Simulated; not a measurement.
## Levels of theory for SrBrI (Janus 2H monolayer)

All numbers come from an electronic-structure code. All values are calculated for a non-magnetic cell, which may be hypothetical.

A free-standing Janus 2H monolayer of SrBrI, relaxed with r2SCAN. The sheet's in-plane cell has a = 4.473 Å, b = 4.473 Å (γ = 120.0°), and its outermost atoms lie 3.80 Å apart along the normal. Sr is surrounded by 3 Br at 3.11 Å and 3 I at 3.31 Å; Br is surrounded by 3 Sr at 3.11 Å; I is surrounded by 3 Sr at 3.31 Å.

```
Sr Br I
1.0
     4.47274    0.00000    0.00000
    -2.23637    3.87351    0.00000
     0.00000    0.00000   31.96672
Sr Br I
1 1 1
Direct
  0.33333 0.66667 0.28503
  0.66667 0.33333 0.33918
  0.66667 0.33333 0.22042
```
The sheet repeats along a and b alone.

Relaxed lattice by functional, symmetry kept:

| functional | k mesh | a (Å) | thickness (Å) |
| --- | --- | --- | --- |
| PBE | 6×6×1 | 4.500 | 3.80 |
| r2SCAN | 6×6×1 | 4.473 | 3.80 |
| PBEsol | 6×6×1 | 4.401 | 3.77 |
| LDA | 6×6×1 | 4.319 | 3.74 |
| HSE06 | 6×6×1 | 4.488 | 3.77 |

Gaps on the r2SCAN cell, each the least over its mesh and the special points:

| level | k mesh | gap (eV) | kind | edges | least direct gap (eV) | rough cost |
| --- | --- | --- | --- | --- | --- | --- |
| LDA | 6×6×1 | 3.50 | indirect | Γ → M | 3.61 | 12 core-seconds |
| PBE | 6×6×1 | 3.70 | indirect | Γ → M | 3.89 | 24 core-seconds |
| PBE+SOC | 6×6×1 | 3.39 | indirect | Γ → M | 3.58 | 90 core-seconds |
| r2SCAN | 6×6×1 | 4.07 | indirect | Γ → M | 4.37 | 40 core-seconds |
| r2SCANh | 6×6×1 | 4.66 | indirect | Γ → M | 4.98 | 20 core-minutes |
| HSE06 | 6×6×1 | 4.65 | indirect | Γ → M | 4.83 | 12 core-minutes |
| PBE0 | 6×6×1 | 5.36 | indirect | Γ → M | 5.52 | 13 core-minutes |
| r2SCAN0 | 6×6×1 | 5.55 | indirect | Γ → M | 5.80 | 20 core-minutes |

PBE: smearing of 0.02 eV; the others have fixed occupations.
Wave cutoffs: 420 eV, 500 eV (r2SCAN, r2SCANh, r2SCAN0).
Costs come from shared machines and give only the order; PBE's includes the band path. The runs had 4 threads of Arm Neoverse V2, on a shared host.

The HSE06 gap is indirect, 4.65 eV (Γ to M), below the direct gap of 4.83 eV at Γ. Spin-orbit coupling changes the PBE gap by -0.31 eV, to 3.39 eV.

r2SCAN covers 38 % of the step from PBE to HSE06. For gaps to 0.1 eV, spin-orbit coupling (up to 0.31 eV here) has to be included. Among these functionals the gap stays indirect.

Only the levels marked +SOC include spin-orbit coupling.

The meshes of the hybrids are coarse, so their gaps aren't converged to the digits shown.
